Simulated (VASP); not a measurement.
# Si49H20 in VASP: a series of runs, part 2 of 3

VASP 6.6.1. The steps go on from the part before.

## 4. Single point, LDA

INCAR

```
SYSTEM = Si49H20
PREC     = Accurate       ! precision mode
ENCUT    = 400            ! plane-wave cutoff, eV
EDIFF    = 1E-6           ! SCF threshold, eV
ISMEAR   = 0              ! smearing method
SIGMA    = 0.05           ! smearing width, eV
LREAL    = Auto         
LASPH    = .True.         ! aspherical terms in the spheres
NELM     = 60             ! most SCF steps
ALGO     = Fast           ! electronic algorithm
ISIF     = 2              ! what is computed and relaxed
LWAVE    = .False.        ! write WAVECAR
LCHARG   = .False.        ! write CHGCAR
NBANDS   = 148            ! bands
ISYM     = 0            
LUSENCCL = .False.
```

KPOINTS

```
regular mesh
0
Gamma
  1 1 1
  0 0 0
```

POSCAR is that of step 3.

Potentials or basis: VASP PAW LDA potentials, release 64 (Si, H).

Command:

```
$ cat potpaw_LDA.64/Si/POTCAR potpaw_LDA.64/H/POTCAR > POTCAR
$ mpirun -np 1 vasp_gam > vasp.out
```

OUTCAR:

```text
SYSTEM = Si49H20
   PREC = Accurate
   ENCUT = 400
   EDIFF = 1E-6
   ISMEAR = 0
   LREAL = Auto
   LASPH = .True.
   NELM = 60
   ISIF = 2
   ISYM = 0

 ion  position               nearest neighbor table
   1  0.685  0.315  0.410-   9 2.34  15 2.34   8 2.35  24 3.13  20 3.13
   2  0.814  0.682  0.410-  16 2.33  10 2.33   5 2.33  24 3.09
   3  0.049  0.951  0.429-  69 1.50  11 2.35  10 2.35   6 2.40
   4  0.318  0.186  0.410-  12 2.33  11 2.33   7 2.33  20 3.09
   5  0.963  0.540  0.438-   2 2.33   9 2.37  13 2.38
   6  0.206  0.794  0.427-  49 2.35  13 2.36  14 2.36   3 2.40
   7  0.460  0.037  0.438-   4 2.33  15 2.37  14 2.38
   8  0.539  0.461  0.440-   1 2.35  12 2.37  16 2.37
   9  0.874  0.390  0.377-   1 2.34   5 2.37  17 2.37  24 2.37
  10  0.883  0.872  0.376-   2 2.33   3 2.35  23 2.37  18 2.38
  11  0.128  0.117  0.376-   4 2.33   3 2.35  17 2.37  19 2.38
  12  0.388  0.377  0.378-   4 2.33   8 2.37  21 2.38  20 2.38
  13  0.113  0.630  0.377-  18 2.33   6 2.36  21 2.37   5 2.38
  14  0.370  0.887  0.377-  19 2.33   6 2.36  22 2.37   7 2.38
  15  0.610  0.126  0.377-   1 2.34   7 2.37  23 2.37  20 2.37
  16  0.623  0.612  0.378-   2 2.33   8 2.37  22 2.38  24 2.38
  17  0.998  0.252  0.324-  11 2.37   9 2.37  29 2.37  25 2.38
  18  0.002  0.750  0.312-  27 2.32  26 2.32  13 2.33  10 2.38
  19  0.250  0.998  0.312-  27 2.32  28 2.32  14 2.33  11 2.38
  20  0.498  0.251  0.312-  28 2.32  32 2.33  15 2.37  12 2.38   4 3.09   1 3.13
  21  0.249  0.501  0.325-  13 2.37  12 2.38  30 2.38  29 2.38
  22  0.499  0.751  0.325-  14 2.37  16 2.38  30 2.38  31 2.38
  23  0.748  0.002  0.324-  10 2.37  15 2.37  31 2.37  25 2.38
  24  0.749  0.502  0.312-  26 2.32  32 2.33   9 2.37  16 2.38   2 3.09   1 3.13
  25  0.873  0.127  0.265-  33 2.37  23 2.38  17 2.38  35 2.38
  26  0.876  0.625  0.257-  18 2.32  24 2.32  37 2.33  34 2.33
  27  0.124  0.876  0.256-  18 2.32  19 2.32  38 2.33  35 2.33
  28  0.375  0.124  0.257-  19 2.32  20 2.32  39 2.33  36 2.33
  29  0.126  0.375  0.265-  17 2.37  36 2.38  37 2.38  21 2.38
  30  0.373  0.627  0.265-  38 2.38  21 2.38  22 2.38  40 2.38
[... 37 lines left out ...]
  68  0.240  0.609  0.532-  49 1.49
  69  0.012  0.988  0.488-   3 1.50

IMPORTANT INFORMATION: All symmetrisations will be switched off!
NOSYMM: (Re-)initialisation of all symmetry stuff for point group C_1.

[... 236 lines left out ...]
 RMM-DIIS sequential band-by-band and
 Gauss-broadening in eV      SIGMA  =   0.05
  energy-cutoff  :      400.00
  volume of cell :     2764.07
 maximum number of plane-waves:     25105
 NGX is ok and might be reduce to    70
   NGX = 35   NGY = 35   NGZ = 77

 number of electron     215.9999972 magnetization

 Free energy of the ion-electron system (eV)
  ---------------------------------------------------
  ext. energy  EPLUGINS =         0.00000000
  ---------------------------------------------------
  free energy    TOTEN  =      -346.26768952 eV

  energy without entropy =     -346.26768952  energy(sigma->0) =     -346.26768952

 E-fermi :  -1.0140     XC(G=0):  -4.3487

 val. band max:       -1.2384281625   @ k =   0.0000   0.0000   0.0000
 cond. band min:      -0.7869473186   @ k =   0.0000   0.0000   0.0000
 fundamental gap:      0.4514808439
 Fermi energy:        -1.0139978886

 k-point     1 :       0.0000    0.0000    0.0000
  band No.  band energies     occupation
      1     -12.6898      2.00000
      2     -11.8431      2.00000
      3     -11.8425      2.00000
      4     -11.7966      2.00000
      5     -11.4063      2.00000
      6     -11.3996      2.00000
[... 112 lines left out ...]
    119       0.8443      0.00000
    120       0.8866      0.00000
 [bands above 120 left out]

------------------------ aborting loop because EDIFF is reached ----------------------------------------

  FORCE on cell =-STRESS in cart. coord.  units (eV):
  Direction    XX          YY          ZZ          XY          YZ          ZX
  --------------------------------------------------------------------------------------
  -------------------------------------------------------------------------------------
  Total        7.6786065     -4.4629336    -11.0591407      0.0007279     -0.0221960      0.5762767
  in kB        4.4508675     -2.5869181     -6.4103780      0.0004219     -0.0128658      0.3340360
  external PRESSURE =      -1.5154762 kB  Pullay stress =       0.0000000 kB

 VOLUME and BASIS-vectors are now :
 -----------------------------------------------------------------------------
  energy-cutoff  :      400.00
  volume of cell :     2764.07
      direct lattice vectors                 reciprocal lattice vectors
     7.680593857  7.680593857  0.000000000     0.065099133  0.065099133 -0.000000000
    -7.680593857  7.680593857  0.000000000    -0.065099133  0.065099133  0.000000000
     0.000000000  0.000000000 23.427650000     0.000000000 -0.000000000  0.042684606

 POSITION                                       TOTAL-FORCE (eV/Angst)
 -----------------------------------------------------------------------------------
      2.84202      7.68098      9.60343        -0.184571      0.000331     -0.221655
      1.01213     11.49320      9.60143         0.211516     -0.008187     -0.254488
     -6.92157      7.68130     10.03892         0.105920     -0.000194     -0.169916
      1.01189      3.86848      9.60114         0.211276      0.008379     -0.254154
      3.24825     11.54648     10.27067        -0.172392      0.011430     -0.230236
     -4.52026      7.68016     10.01290        -0.025589     -0.000386      0.047317
[... 61 lines left out ...]
     -2.83724      6.52211     12.45391         0.033684     -0.033768     -0.013079
     -7.48987      7.68116     11.42816         0.000563     -0.000297      0.020584
 -----------------------------------------------------------------------------------
    total drift:                               -0.000130      0.000344     -0.038205

  FREE ENERGIE OF THE ION-ELECTRON SYSTEM (eV)
  ---------------------------------------------------
  free  energy   TOTEN  =      -346.2676895224 eV

  energy  without entropy=     -346.2676895223  energy(sigma->0) =     -346.26768952
```

OSZICAR:

```text
N       E                     dE             d eps       ncg     rms          rms(c)
DAV:   1     0.100550939870E+04    0.10055E+04   -0.71787E+04   304   0.928E+02
DAV:   2    -0.246312086992E+03   -0.12518E+04   -0.11994E+04   364   0.192E+02
DAV:   3    -0.356680529545E+03   -0.11037E+03   -0.10866E+03   384   0.560E+01
[... 18 lines left out ...]
RMM:  22    -0.346267656526E+03   -0.95223E-04   -0.89217E-06   320   0.344E-03    0.230E-03
RMM:  23    -0.346267680442E+03   -0.23916E-04   -0.18797E-06   271   0.189E-03    0.441E-04
RMM:  24    -0.346267685998E+03   -0.55557E-05   -0.45790E-07   219   0.108E-03    0.457E-04
RMM:  25    -0.346267688658E+03   -0.26596E-05   -0.16641E-07   184   0.735E-04    0.195E-04
RMM:  26    -0.346267689522E+03   -0.86470E-06   -0.53345E-08   135   0.577E-04
   1 F= -.34626769E+03 E0= -.34626769E+03  d E =-.814201E-10
```

stdout:

```text
Offloading initialized ...    1 GPUs detected
 POSCAR found type information on POSCAR SiH
 POSCAR found :  2 types and      69 ions
 scaLAPACK will be used selectively (only on CPU)
 LDA part: xc-table for (Slater(with rela. corr.)+CA(PZ))
 , standard interpolation
 POSCAR, INCAR and KPOINTS ok, starting setup
 FFT: planning ... GRIDC
 FFT: planning ... GRID_SOFT
 FFT: planning ... GRID
 WAVECAR not read
 entering main loop
```

Wall time 98 s (1 × NVIDIA H100 80GB with 1 thread of AMD EPYC 7R13 (Zen 3), shared host); peak memory 1.9 GiB.

What came out:

| Item | Value |
| --- | --- |
| Free energy | -346.2677 eV |
| Largest force | 0.386 eV/Å |
| Band gap on the k mesh | 0.45 eV, direct |

Forces on the atoms (eV/Å):
```
Si  -0.185  0.000 -0.222
Si   0.212 -0.008 -0.254
Si   0.106  0.000 -0.170
Si   0.211  0.008 -0.254
Si  -0.172  0.011 -0.230
Si  -0.026  0.000  0.047
Si  -0.172 -0.013 -0.229
Si   0.153 -0.001 -0.245
Si  -0.115 -0.016  0.023
Si   0.099 -0.040  0.001
Si   0.099  0.040  0.001
Si   0.123 -0.015  0.021
Si  -0.076 -0.024  0.045
Si  -0.076  0.024  0.045
Si  -0.114  0.016  0.023
Si   0.124  0.015  0.021
Si   0.018  0.000 -0.013
Si  -0.038 -0.057  0.081
Si  -0.038  0.058  0.082
Si   0.002 -0.018  0.159
Si  -0.005  0.009 -0.013
Si  -0.005 -0.009 -0.013
Si   0.018  0.001 -0.013
Si   0.002  0.018  0.159
Si   0.010  0.000 -0.003
Si  -0.010  0.008 -0.005
Si   0.010  0.000 -0.014
Si  -0.010 -0.008 -0.005
Si  -0.009 -0.021 -0.002
Si   0.006  0.000 -0.017
Si  -0.009  0.021 -0.003
Si   0.001  0.000 -0.015
Si   0.000  0.000 -0.043
Si   0.021 -0.003 -0.049
Si   0.020  0.000 -0.032
Si   0.021  0.003 -0.049
Si  -0.002  0.006 -0.042
Si  -0.004  0.000 -0.044
Si  -0.002 -0.006 -0.042
Si   0.013  0.000 -0.038
Si   0.258  0.021  0.221
Si  -0.345 -0.022  0.172
Si  -0.345  0.023  0.171
Si  -0.320 -0.005  0.200
Si   0.293  0.003  0.166
Si   0.293 -0.002  0.166
Si   0.257 -0.021  0.221
Si  -0.321  0.004  0.199
Si  -0.073 -0.001 -0.199
H   -0.125 -0.023 -0.033
H    0.109  0.022  0.040
H   -0.104  0.027  0.055
H    0.137 -0.024 -0.053
H   -0.104 -0.027  0.055
H    0.137  0.024 -0.053
H   -0.103  0.024  0.052
H    0.143 -0.029 -0.042
H   -0.140  0.009 -0.044
H    0.114 -0.015  0.036
H   -0.139 -0.009 -0.044
H    0.114  0.015  0.036
H   -0.125  0.023 -0.033
H    0.109 -0.022  0.040
H   -0.103 -0.024  0.052
H    0.143  0.029 -0.043
H    0.020  0.042 -0.008
H   -0.013 -0.007  0.015
H    0.034 -0.034 -0.013
H    0.001  0.000  0.021
```

As with any semilocal functional, this LDA gap is likely too small.

[end of part 2 of 3]
